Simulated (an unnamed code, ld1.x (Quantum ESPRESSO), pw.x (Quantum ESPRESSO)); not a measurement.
**Equation-of-state test of one PAW potential (cerium)**

```json
{"Element": "cerium (Ce)", "Generator": "ld1.x (Quantum ESPRESSO) 7.5", "Type": "PAW", "Functional": "PBE", "Relativity": "scalar-relativistic", "Frozen core": "[Kr] 4d10", "Valence charge": "12", "Reference configuration": "4f1 5s2 5p6 5d1 6s2 6p0", "Partial waves": "5s (bound): rcut 1.95, rcutus 2.30 bohr; 6s (bound): rcut 1.95, rcutus 2.30 bohr; 5p (bound): rcut 2.30, rcutus 2.65 bohr; 6p (bound, empty): rcut 2.30, rcutus 2.65 bohr; 5d (bound): rcut 2.50, rcutus 3.15 bohr; 5d channel at 0.3 Ry: rcut 2.50, rcutus 3.15 bohr; 4f (bound): rcut 1.90, rcutus 2.10 bohr; 4f channel at 4.9 Ry: rcut 1.90, rcutus 2.10 bohr", "Local potential": "all-electron potential smoothed inside 1.95 bohr (lloc = -2)", "Core correction": "Bessel-smoothed model core inside 1.20 bohr", "Augmentation charge": "PSQ, radius 1.50 bohr"}
```

Atomic tests: cutoffs needed: 25 Ry and 35 Ry (the cutoffs (Ry, on a coarse ladder) from which the occupation-weighted sum of valence levels, in a spherical-Bessel basis at the reference potential, stays within 10 and 1 mRy of its value at 400 Ry); ghost test: no extra level below or beside the all-electron valence levels (s, p, d, f tested) (spherical-Bessel basis up to 400 Ry, 20 bohr box); configuration tests: test run stopped at test 1 of 7 (negative rho).

Crystal test: bcc Ce in pw.x 7.5, no spin, 12³ k-points, Fermi–Dirac smearing 0.01 Ry, cutoffs 45/440 Ry. The lattice is a test structure that the element need not adopt, and mesh and smearing are coarse. Spin polarisation and strong correlation are left out, which matters for this element.

pw.x input:

```
&control
  calculation='scf', prefix='x', pseudo_dir='./', outdir='./tmp', tstress=.true., disk_io='none'
/
&system
  ibrav=0, nat=1, ntyp=1, ecutwfc=45, ecutrho=440, nbnd=14,
  occupations='smearing', smearing='fd', degauss=0.01
/
&electrons
  conv_thr=1e-09, mixing_beta=0.4, electron_maxstep=70
/
ATOMIC_SPECIES
Ce 1.0 Ce.UPF
CELL_PARAMETERS angstrom
  -1.92649852 1.92649852 1.92649852
  1.92649852 -1.92649852 1.92649852
  1.92649852 1.92649852 -1.92649852
ATOMIC_POSITIONS crystal
Ce 0.0000 0.0000 0.0000
K_POINTS automatic
12 12 12 0 0 0
```

```bash
pw.x < Ce.scf.in > Ce.scf.out
```

Q: How does the run end?

A: Failed (c_bands: too many bands are not converged). Atomic configuration tests: test run stopped at test 1 of 7 (negative rho). The log shows:

```
     Exchange-correlation= SLA  PW   PBX  PBC
     number of k points=    72  Fermi-Dirac smearing, width (Ry)=  0.0100
     iteration #  1     ecut=    45.00 Ry     beta= 0.40
     total energy              =    -481.89454152 Ry
     estimated scf accuracy    <       0.36177594 Ry
     iteration #  2     ecut=    45.00 Ry     beta= 0.40
     total energy              =    -481.86658317 Ry
     estimated scf accuracy    <       0.31948710 Ry
     iteration #  3     ecut=    45.00 Ry     beta= 0.40
     negative rho (up, down):  3.272E-04 0.000E+00
     total energy              =    -481.99374963 Ry
     estimated scf accuracy    <       0.28975546 Ry
     iteration #  4     ecut=    45.00 Ry     beta= 0.40
     c_bands:  5 eigenvalues not converged
     c_bands:  3 eigenvalues not converged
     c_bands:  3 eigenvalues not converged
     c_bands:  4 eigenvalues not converged
     [... 68 repeated lines left out ...]
     negative rho (up, down):  9.457E+01 0.000E+00
     total energy              =   51396.56299917 Ry
     estimated scf accuracy    <***************** Ry
     [... 3 iterations left out ...]
     iteration #  8     ecut=    45.00 Ry     beta= 0.40
     negative rho (up, down):  7.620E+00 0.000E+00
     total energy              =    -482.99955648 Ry
     estimated scf accuracy    <       0.26087657 Ry
     iteration #  9     ecut=    45.00 Ry     beta= 0.40
     negative rho (up, down):  2.894E+00 0.000E+00
     total energy              =    -482.59072555 Ry
     estimated scf accuracy    <       0.49907104 Ry
     iteration # 10     ecut=    45.00 Ry     beta= 0.40
     [... 72 repeated lines left out ...]
     negative rho (up, down):  1.523E+03 0.000E+00
     total energy              =   33188.97149876 Ry
     estimated scf accuracy    <***************** Ry
     iteration # 11     ecut=    45.00 Ry     beta= 0.40
     [... 34 repeated lines left out ...]
     Error in routine c_bands (1):
     too many bands are not converged
```
